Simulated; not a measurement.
## Competing defect configurations in β-Si3N4, charge +1

Calculated with an electronic-structure code (density functional theory, PAW, plane waves); no spin–orbit coupling unless a column names it. Supercell Si18N23, charge +1, a = 7.625 Å, b = 7.625 Å, c = 8.731 Å, α = 90.00°, β = 90.00°, γ = 120.00°, the single k point (¼, ¼, ¼) without its symmetry partners. All starts hold the same atoms, so total energies compare directly. Each was relaxed with PBEsol in a fixed cell; other functionals are single points on PBEsol atoms.

Starts (places in fractions of the cell):
- start 1: a N vacancy at (0.700, 0.670, 0.417)
- start 2: a N vacancy at (0.333, 0.667, 0.417)

**Question.** Which start is likely to end lowest, and by about how much?

**Answer.** PBEsol: start 2, by 0.28 eV over the next; HSE06: start 2, by 0.31 eV over the next.

```
  start  PBEsol energy above the lowest (eV)  HSE06 energy above the lowest (eV)  moment (μB; PBEsol, HSE06)       nearest atoms at the end (Å)
start 1                                 0.28                                0.31            0.0; 0 (no spin)  Si 1.73, Si 1.73, Si 1.84, N 2.76
start 2                                 0.00                                0.00            0.0; 0 (no spin)  Si 1.71, Si 1.75, Si 1.75, N 2.74
```

The functionals agree on the lowest. By HSE06 the Boltzmann weight of the second against the lowest is about 0.03 at 1000 K, before site counts and vibrations.

Nearest atoms count from the first placed atom, else from the first vacant site. Each end is a point of small forces, not tested as a minimum, and a lower structure may exist that no start reached.

One of the runs behind this, the PBEsol relaxation (41 atoms in its input), needed 4.2 s (wall time) on one NVIDIA GB300 GPU, with 8 threads of Arm Neoverse V2. Launch command: `dft run in.yaml --threads 8 --pin off --max-ram 118750MiB --runs-dir r --events-out ev --progress --plain --backend cuda --devices 0,`. The host was shared with other jobs. The program was a development build.
